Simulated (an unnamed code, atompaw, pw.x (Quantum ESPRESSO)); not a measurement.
Equation-of-state test of one PAW (atompaw) potential (copper)

```json
{
  "Element": "copper",
  "Generator": "atompaw 4.2.0.5",
  "Type": "PAW",
  "Functional": "PBE",
  "Relativity": "scalar-relativistic",
  "Frozen core": "[Ar]",
  "Valence charge": "11",
  "Reference configuration": "3d10 4s1 4p0",
  "Partial waves": "4s (bound): rc 2.75 bohr; 4s channel at 4.9 Ry: rc 3.00 bohr; 4p (bound, empty): rc 3.00 bohr; 4p channel at 2.55 Ry: rc 3.00 bohr; 3d (bound): rc 1.35 bohr; 3d channel at -0.05 Ry: rc 1.35 bohr",
  "Local potential": "bessel scheme, radius 3.00 bohr",
  "Core correction": "smooth core density matched at 2.95 bohr",
  "Augmentation charge": "besselshape compensation charge, radius 2.12 bohr; PAW radius 3.00 bohr; waves and projectors: custom rrkj gramschmidtortho"
}
```

Atomic tests: cutoffs needed: 60 Ry and 110 Ry (the cutoffs (Ry, on a coarse ladder) from which the occupation-weighted sum of valence levels, in a spherical-Bessel basis at the reference potential, stays within 10 and 1 mRy of its value at 400 Ry); ghost test: no extra level below or beside the all-electron valence levels (s, p, d, f tested) (spherical-Bessel basis up to 400 Ry, 20 bohr box); lowest eigenvalue of the overlap operator: 0.12 (s channel).

Crystal test: fcc Cu in pw.x 7.5, no spin, 15³ k-points, Fermi–Dirac smearing 0.01 Ry, cutoffs 135/900 Ry. The reference is all-electron LAPW (unnamed code) with the same functional, mesh and smearing; V0 and B0 come from Birch–Murnaghan fits to the pressures at five volumes. Errors are pseudo minus all-electron; Δ is the rms difference of the E(V) curves that follow from these fits, minima aligned, over ±6 % about the mean V0. Mesh and smearing are coarse, so the numbers serve the comparison and aren't converged zero-temperature values; the lattice is a test structure that the element need not adopt.

All-electron: a0 = 3.629 Å (V0 = 11.95 Å³/atom), B0 = 140.8 GPa.

Task: How far does the potential miss the all-electron equation of state?

Result: mean pressure error (GPa): +8.61; a0 (Å): 3.694; a0 error (%): +1.77; B0 error (%): +1.6; Δ (meV/atom): 20.4. The largest radius (3.00 bohr) exceeds half the bond length (2.43 bohr), so the spheres overlap, which is one possible source of error among others. This is a poor potential for the solid.

```json
{"V (Å³/atom)": "11.403", "P all-electron (GPa)": "7.47", "P pseudo (GPa)": "18.59"}
{"V (Å³/atom)": "11.703", "P all-electron (GPa)": "3.14", "P pseudo (GPa)": "12.81"}
{"V (Å³/atom)": "12.003", "P all-electron (GPa)": "-0.58", "P pseudo (GPa)": "7.86"}
{"V (Å³/atom)": "12.303", "P all-electron (GPa)": "-3.78", "P pseudo (GPa)": "3.61"}
{"V (Å³/atom)": "12.603", "P all-electron (GPa)": "-6.53", "P pseudo (GPa)": "-0.07"}
```

Task: At the middle volume, how do free energy and pressure move when the wave cutoff is lowered (ecutrho held at 900 Ry)?

Result:

| cutoff (Ry) | shift of F (meV/atom) | shift of P (GPa) |
| --- | --- | --- |
| 61 | +123.7 | -2.01 |
| 81 | +63.4 | -3.50 |
| 108 | +5.8 | +0.39 |

Input at the middle volume:

```
&control
  calculation='scf', prefix='x', pseudo_dir='./', outdir='./tmp', tstress=.true., disk_io='none'
/
&system
  ibrav=0, nat=1, ntyp=1, ecutwfc=135, ecutrho=900, nbnd=13,
  occupations='smearing', smearing='fd', degauss=0.01
/
&electrons
  conv_thr=1e-09, mixing_beta=0.4, electron_maxstep=70
/
ATOMIC_SPECIES
Cu 1.0 Cu.UPF
CELL_PARAMETERS angstrom
  0.00000000 1.81727201 1.81727201
  1.81727201 0.00000000 1.81727201
  1.81727201 1.81727201 0.00000000
ATOMIC_POSITIONS crystal
Cu 0.0000 0.0000 0.0000
K_POINTS automatic
15 15 15 0 0 0
```

```bash
pw.x < Cu.scf.in > Cu.scf.out
```

Lines of the output:

```
Message from routine setup:
     using ibrav=0 with symmetry is DISCOURAGED, use correct ibrav instead
     lattice parameter (alat)  =       4.8566  a.u.
     unit-cell volume          =      81.0003 (a.u.)^3
     number of electrons       =        11.00
     number of Kohn-Sham states=           13
     kinetic-energy cutoff     =     135.0000  Ry
     charge density cutoff     =     900.0000  Ry
     scf convergence threshold =      1.0E-09
     Exchange-correlation= SLA PW PBX PBC
     number of k points=   120  Fermi-Dirac smearing, width (Ry)=  0.0100
     iteration #  1     ecut=   135.00 Ry     beta= 0.40
     total energy              =    -213.09599140 Ry
     estimated scf accuracy    <       0.25229825 Ry
     iteration #  2     ecut=   135.00 Ry     beta= 0.40
     total energy              =    -213.18345428 Ry
     estimated scf accuracy    <       0.05886928 Ry
     iteration #  3     ecut=   135.00 Ry     beta= 0.40
     total energy              =    -213.20816452 Ry
     estimated scf accuracy    <       0.00235851 Ry
     iteration #  4     ecut=   135.00 Ry     beta= 0.40
     total energy              =    -213.20792256 Ry
     estimated scf accuracy    <       0.00055712 Ry
     iteration #  5     ecut=   135.00 Ry     beta= 0.40
     total energy              =    -213.20803094 Ry
     estimated scf accuracy    <       0.00000434 Ry
     iteration #  6     ecut=   135.00 Ry     beta= 0.40
     total energy              =    -213.20803156 Ry
     estimated scf accuracy    <       0.00000050 Ry
     iteration #  7     ecut=   135.00 Ry     beta= 0.40
     total energy              =    -213.20803163 Ry
     estimated scf accuracy    <          1.8E-09 Ry
     iteration #  8     ecut=   135.00 Ry     beta= 0.40
     total energy              =    -213.20803163 Ry
     estimated scf accuracy    <          3.0E-09 Ry
     iteration #  9     ecut=   135.00 Ry     beta= 0.40
     the Fermi energy is    14.5640 ev
!    total energy              =    -213.20803163 Ry
     estimated scf accuracy    <          1.7E-10 Ry
     smearing contrib. (-TS)   =      -0.00140376 Ry
     The total energy is F=E-TS. E is the sum of the following terms:
     one-electron contribution =     -30.74117264 Ry
     hartree contribution      =      17.13254418 Ry
     xc contribution           =     -13.45167844 Ry
     ewald contribution        =     -80.77237361 Ry
     one-center paw contrib.   =    -105.37394736 Ry
     convergence has been achieved in   9 iterations
          total   stress  (Ry/bohr**3)                   (kbar)     P=       78.60
     Message from routine punch:
     Nothing written, as per user request (disk_io='none')
```

The run at the middle volume (120 k-points, 9 iterations) took about 23 s on one core of a shared host (AMD EPYC 9R45, 96 threads, 742 GiB, load 142).
